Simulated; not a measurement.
# Structure optimisation: silver, hcp

All numbers below come from DFT, PBEsol, plane waves (420 eV) with PAW, scalar-relativistic. The PAW files were generated under PBE, with cores re-solved for the functional.

k-point mesh 12×12×7, Fermi-Dirac smearing 0.1 eV, no spin polarisation. Cell and atoms relax.

Starting structure:

```yaml
crystal:
  lattice:
    - [2.8893756962, 0.0, 0.0]
    - [-1.4446878481, 2.502272754, 0.0]
    - [0.0, 0.0, 4.7183505119]
  atoms:
    - { symbol: Ag, position: [0.3333333333, 0.6666666667, 0.25] }
    - { symbol: Ag, position: [0.6666666667, 0.3333333333, 0.75] }
hamiltonian:
  xc: pbesol
  pseudopotentials:
    kind: paw
    paw:
      Ag: "pseudopotentials/Ag.paw"
basis:
  ecutwfc: 420
  fft_grid_basis: typed
kpoints:
  mp_grid: { grid: [12, 12, 7], shift: [0, 0, 0] }
magnetization:
  spin_polarized: false
scf:
  occupations: { method: fermi_dirac, width: 0.1 }
relax:
  max_steps: 60
  f_tol: 0.01
  cell: {}
output:
  write_density: true
  write_potential: true
  elf: true
  volumetric_format: npy
```

Question: What cell does the relaxation end in?

Answer: P6_3/mmc with a = 2.877 Å, c = 4.665 Å (c/a = 1.622); 16.72 Å³ per atom against 17.06 at the start (-2.0 %).

Question: How much energy does the relaxation gain?

Answer: 2.6 meV per atom.

The PBEsol relaxation behind this (2 atoms in its input) took 9.9 s (wall time) on 2 threads (processor not recorded). The program was a development build.
